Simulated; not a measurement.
**Energy ranking of Sc3BN2 structures**

All numbers below come from an electronic-structure code, DFT PBE, scalar-relativistic, plane waves, PAW. Settings: cutoff 420 eV, Γ-centred meshes spaced at most about 0.3 Å⁻¹, and about 0.25 Å⁻¹ or finer for metals (2π included), Gaussian smearing. Spin is collinear in cells that carry moments; the others ran without spin or lost their moments.

Energies over the elements count from the elements' standard structures at the same level (N₂ as a molecule), with no fitted energy shifts.

Temperature and zero-point effects are left out. The comparison covers the computed candidates alone. Another magnetic order may lie lower.

Invented guesses were relaxed alike, and ends that match in structure, energy and magnetic state were merged. ΔE counts from the first row. Coordination counts B or N atoms around Sc (for each partner element, those within 1.25 times its shortest distance or 1.15 times the sum of covalent radii, where it is the nearest in units of that sum or under 1.3; a plus sign parts groups by distance over the sum of covalent radii; a slash parts the counts of unlike sites). The ends were matched against large subsets of the Crystallography Open Database and the Materials Project, so a missing match doesn't prove that a structure is unreported.

```tsv
#	reached from	type and space group	atoms	Å³/atom	coordination	ΔE (meV/atom)	gap on mesh (eV)	moments	in databases
1	TmB2Ru3 type (P6/mmm)	P6/mmm (No. 191)	6	14.1	Sc 4+4	0	0.00	none	no match
2	random cell	P4/mmm (No. 123)	6	16.7	Sc 4/2+4	291	0.00	none	no match
3	random cell	P4/mmm (No. 123)	6	18.3	Sc 4/4+2	473	0.00	parallel, 0.5 μB	no match
4	random cell	P6/mmm (No. 191)	6	13.1	Sc 2+3/2+6	528	0.00	none	no match
5	random cell	P6/mmm (No. 191)	6	19.7	Sc 2	1361	0.00	none	no match
6	random cell	P6/mmm (No. 191)	6	20.0	Sc 2	1789	0.00	none	no match
```

The lowest: Space group P6/mmm (No. 191), hexagonal, a = 5.821 Å, c = 2.885 Å. Sc is surrounded by 4 N at 2.21 Å, 6 Sc at 2.89–2.91 Å and 4 B at 3.25 Å; B has 2 B at 2.89 Å and 12 Sc at 3.25 Å; N has 6 Sc at 2.21 Å. Its energy over the elements is −0.53 eV/atom. It lies below the elements, which doesn't yet make it stable against other compounds or structures. An observed structure of this formula, if there is one, may be missing.

```
CELL_PARAMETERS angstrom
5.82109 0.00000 0.00000
-2.91054 5.04121 0.00000
0.00000 0.00000 2.88549
ATOMIC_POSITIONS crystal
Sc 0.50000 0.00000 0.50000
Sc 0.50000 0.50000 0.50000
Sc 0.00000 0.50000 0.50000
B 0.00000 0.00000 0.00000
N 0.33333 0.66667 0.00000
N 0.66667 0.33333 0.00000
```

The second: Space group P4/mmm (No. 123), tetragonal, a = 4.847 Å, c = 4.274 Å. Sc on a site of symmetry mmm is surrounded by 2 N at 2.14 Å and 2 B at 2.42 Å; Sc on a site of symmetry 4/mmm has 2 B at 2.14 Å and 4 N at 2.42 Å; around B lie 2 Sc at 2.14 Å and 4 Sc at 2.42 Å; N has 2 Sc at 2.14 Å and 2 Sc at 2.42 Å. Counting B or N atoms around Sc, the first has Sc 4+4 and the second has Sc 4/2+4. Cells relaxed within their symmetry can be saddle points. Some candidate types were left out of the draw beforehand, so a known form may be missing.
